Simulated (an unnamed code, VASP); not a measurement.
**CO: VASP beside the unnamed code**

File POSCAR:

```
CO
1.0
   11.0000000000      0.0000000000      0.0000000000
    0.0000000000     11.0000000000      0.0000000000
    0.0000000000      0.0000000000     11.0000000000
C O
1 1
Direct
    0.5000000000      0.5000000000      0.4487272727
    0.5000000000      0.5000000000      0.5512727273
```

The input INCAR.step1:

```
  ALGO = Normal
  EDIFF = 1E-4
  ENCUT = 520
  GGA = PE
  ISMEAR = 0
  LASPH = T
  LCHARG = F
  LREAL = F
  LWAVE = T
  NBANDS = 12
  NELM = 100
  PREC = Accurate
  SIGMA = 0.01
```

The input INCAR.step2:

```
  ALGO = Normal
  EDIFF = 1E-6
  ENCUT = 520
  ISIF = 2
  ISMEAR = 0
  ISTART = 1
  LASPH = T
  LCHARG = T
  LELF = T
  LMIXTAU = T
  LREAL = F
  LVHAR = T
  LWAVE = F
  METAGGA = R2SCAN
  NBANDS = 12
  NELM = 100
  PREC = Accurate
  SIGMA = 0.01
```

Contents of KPOINTS:

```
k-points
0
Gamma
  1 1 1
```

Input for the unnamed code:

```yaml
crystal:
  lattice:
    - [11.0, 0.0, 0.0]
    - [0.0, 11.0, 0.0]
    - [0.0, 0.0, 11.0]
  atoms:
    - { symbol: C, position: [0.5, 0.5, 0.4487272727] }
    - { symbol: O, position: [0.5, 0.5, 0.5512727273] }
scf:
  occupations: { method: fixed }
output:
  forces: true
  stress: false
hamiltonian:
  xc: r2scan
kpoints:
  mp_grid: { grid: [1, 1, 1] }
```

Alike in both runs: task single point; functional r2SCAN; k mesh 1 × 1 × 1; no spin polarisation.

|  | VASP | unnamed code |
| --- | --- | --- |
| version | VASP 6.6.1 | unnamed code |
| potentials or method | VASP PAW PBE potentials, release 64 (C, O) | scalar-relativistic, plane waves, PAW |
| plane-wave cutoff (eV) | 520 | 500 |
| occupations | gaussian, width 0.01 eV | fixed |
| valence electrons in the cell | 10 | 10 |

The unnamed code gave:

- rms of the force components (eV/Å): 0.129

Estimate VASP's values.

rms of the force components (eV/Å): 0.479.

Atom by atom the forces differ by 0.608 eV/Å (rms over components). One of these differences is far larger than is usual between the two programs; its cause wasn't traced.

Caveats: the standard files for N, O and F lose accuracy on very short bonds; the PAW data sets were made with another functional, which shifts forces and pressure a little (VASP). r2SCAN opens gaps a little over a GGA but as a rule still falls short of measured ones.

How long it took:

|  | VASP | unnamed code |
| --- | --- | --- |
| wall time | not given | 6.7 s |
| run on | 1 core | 8 threads |
| processor | Intel Xeon Platinum 8559C (Emerald Rapids) | Arm Neoverse V1 |
| launch command | `mpirun -np 1 vasp_gam > vasp.out` | `dft run input.yaml --threads 8 --pin off --max-ram 16384MiB --backend cpu --events-out ev --progress --plain --runs-dir out` |

Each time is that of a single run on a shared host, so it is rough. A time includes anything else that the run computed. The unnamed code was a development build.
